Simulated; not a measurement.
# Relaxing titanium (fcc)

Theory: DFT, PBEsol, plane waves (420 eV) with PAW, scalar-relativistic. (PAW data from PBE, frozen cores regenerated.)

k-point mesh 13×13×13, Fermi-Dirac smearing 0.1 eV, no spin polarisation. Cell and atoms relax.

Starting structure:

```
Ti
1.0
     0.00000    2.06683    2.06683
     2.06683    0.00000    2.06683
     2.06683    2.06683    0.00000
Ti
1
Direct
  0.00000 0.00000 0.00000
```

Q: The pressure at the start is -5.7 GPa. By how much does the volume change?

A: From 17.66 to 16.71 Å³ per atom, -5.4 %. The final cell has a = 4.059 Å.

Q: How much energy does the relaxation gain?

A: 17.4 meV per atom.

Run time: the PBEsol relaxation behind this needed 2.5 s of wall time on 2 threads (processor not recorded). The program was a development build.
